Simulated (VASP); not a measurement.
YN in VASP 6.6.1, single-point calculation

INCAR

```
LREAL = .FALSE.
LWAVE = .FALSE.
LCHARG = .FALSE.
ISIF = 2
PREC = Accurate
SIGMA = 0.02
EDIFF = 1E-7
LASPH = .TRUE.
ENCUT = 520
NSW = 0
ISMEAR = -1
NBANDS = 15
GGA = PE
NELM = 83
IBRION = -1
```

KPOINTS

```
KPOINTS created by Atomic Simulation Environment
0
Gamma
1 1 1
0 0 0
```

POSCAR

```
Y  N
 1.0000000000000000
    -0.0238522044000000    2.4486764196999999    2.4486764196999999
     2.4486764196999999   -0.0238522044000000    2.4486764196999999
     2.4486764196999999    2.4486764196999999   -0.0238522044000000
 Y   N
   1   1
Cartesian
  0.0000000000000000  0.0000000000000000  0.0000000000000000
  2.4367503175000000  2.4367503175000000  2.4367503175000000
```

The recommended PBE PAW datasets give the neutral cell 16 valence electrons.

Command

```
mpirun -np 1 vasp_std
```

OSZICAR

```
N       E                     dE             d eps       ncg     rms          rms(c)
DAV:   1     0.721670136924E+02    0.72167E+02   -0.88764E+03    30   0.109E+03
DAV:   2    -0.112079803689E+02   -0.83375E+02   -0.66959E+02    44   0.208E+02
DAV:   3    -0.148577067203E+02   -0.36497E+01   -0.36306E+01    30   0.484E+01
DAV:   4    -0.148792074756E+02   -0.21501E-01   -0.21498E-01    37   0.351E+00
DAV:   5    -0.148794079707E+02   -0.20050E-03   -0.20050E-03    30   0.341E-01    0.207E+01
DAV:   6    -0.423425924605E+01    0.10645E+02   -0.31915E+01    30   0.295E+01    0.228E+01
DAV:   7    -0.732256388254E+01   -0.30883E+01   -0.14474E+00    45   0.802E+00    0.308E+01
DAV:   8    -0.860757070628E+01   -0.12850E+01   -0.71254E+00    30   0.156E+01    0.149E+01
DAV:   9    -0.701668516444E+01    0.15909E+01   -0.88961E-01    30   0.553E+00    0.101E+01
DAV:  10    -0.619804843871E+01    0.81864E+00   -0.25613E-01    30   0.314E+00    0.929E+00
...
DAV:  75    -0.464544393117E+01    0.76333E-01   -0.70541E-03    37   0.500E-01    0.561E+00
DAV:  76    -0.459983864778E+01    0.45605E-01   -0.24301E-03    30   0.311E-01    0.538E+00
DAV:  77    -0.425889299683E+01    0.34095E+00   -0.19162E-01    30   0.247E+00    0.411E+00
DAV:  78    -0.410443138128E+01    0.15446E+00   -0.72086E-02    30   0.160E+00    0.308E+00
DAV:  79    -0.408764397617E+01    0.16787E-01   -0.17305E-02    37   0.784E-01    0.428E+00
DAV:  80    -0.408106407634E+01    0.65799E-02   -0.11045E-03    30   0.348E-01    0.246E+00
DAV:  81    -0.614095417638E+01   -0.20599E+01   -0.19875E-01    30   0.250E+00    0.398E+01
DAV:  82    -0.790498480146E+01   -0.17640E+01   -0.10651E+01    30   0.189E+01    0.144E+01
DAV:  83    -0.663402806086E+01    0.12710E+01   -0.46543E-01    30   0.471E+00
   1 F= -.66340281E+01 E0= -.66340281E+01  d E =-.218337E-12
```

Standard output (part)

```
POSCAR found type information on POSCAR Y N
 POSCAR found :  2 types and       2 ions
 LDA part: xc-table for (Slater+PW92), standard interpolation
 POSCAR, INCAR and KPOINTS ok, starting setup
 WAVECAR not read
 entering main loop
|     The electronic self-consistency was not achieved in the given           |
|     number of steps (NELM). The forces and other quantities evaluated       |
|     might not be reliable so examine the results carefully. If you find     |
|     spurious results, we suggest increasing NELM, if you were close to      |
|     convergence or switching to a different ALGO or adjusting the           |
|     density mixing parameters otherwise.                                    |
```

It didn't converge.

Task: What is wrong with this input?

Result: One k point for a small cell. It didn't converge.

The VASP run behind this (2 atoms in its input) lasted 42 s of wall time on one MPI rank of Intel Xeon Platinum 8488C. The host was shared with other jobs, which can slow a run.
